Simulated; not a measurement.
# What DFT gives for La$_{3}$IBr$_{2}$

```
La I Br
1.0
     6.13113    0.04185   -0.16878
     0.04185    6.36492   -0.00554
    -0.16878   -0.00554    6.47192
La I Br
3 1 2
Direct
  0.49597 0.53480 0.01724
  0.99397 0.44959 0.46566
  0.49465 0.06034 0.47442
  0.54758 0.52005 0.48519
  0.45606 0.01921 0.00417
  0.00319 0.53082 0.99832
```

The numbers come from plane-wave PAW DFT: r2SCAN, no spin polarisation, 500 eV, 3×3×3 (shifted by 0, 0.5, 0.5 steps) k points, fermi-dirac occupations (width 0.1 eV). Nothing was relaxed.

Task: What is the formation energy?

Result: -0.95 eV an atom against the elements' usual phases (free molecules for gases, crystals otherwise, with no correction for O₂ or N₂), so it is bound against them; other compounds may still compete. Relaxing would lower it.

Task: Which element gives electrons and which takes them?

Result: Bader charges in e: La +0.86 to +1.41, I -1.43, Br -0.88. In the mean La gives up most and I takes most.

Task: Describe some of the short contacts.

Result: La–I at 2.78 Å: least valence density 0.42 e/Å³ and ELF 0.28 there. La–Br at 3.02 Å: least valence density 0.21 e/Å³ and ELF 0.14 there. Both are smooth PAW fields, read partly inside the augmentation spheres.

Task: Which atom feels the largest force, and which way?

Result: The largest is on I4: 3.79 eV/Å, components (-3.02, 1.84, 1.37). It makes 152° with the line to a nearest neighbour, La2 at 2.78 Å, pointing away from it.

Task: What happens at the Fermi level?

Result: It is a metal, with about 6.1 states/eV a cell as the mean within 0.25 eV of the Fermi level, mostly La d (66 %) and La f (13 %).

Task: Is the cell too large or too small?

Result: The pressure is -0.1 GPa (compression positive), so with the atoms held at these fractions the cell is close to zero pressure; the forces are large, so a full relaxation may end otherwise. The principal stresses -2.5, -1.1, 3.2 GPa differ, so its shape would change too.

Origin: a cell with a point defect, so it need not be a known compound. Caveats: many states at the Fermi level without spin polarisation, so a magnetic state may lie lower; the k mesh is coarse if the cell is a metal; atoms or cell far from equilibrium; f levels without a U or exact exchange are poorly placed.

The run behind this (6 atoms in its input) took 1.8 min of wall time on 2 threads (processor not recorded). The program was a development build.
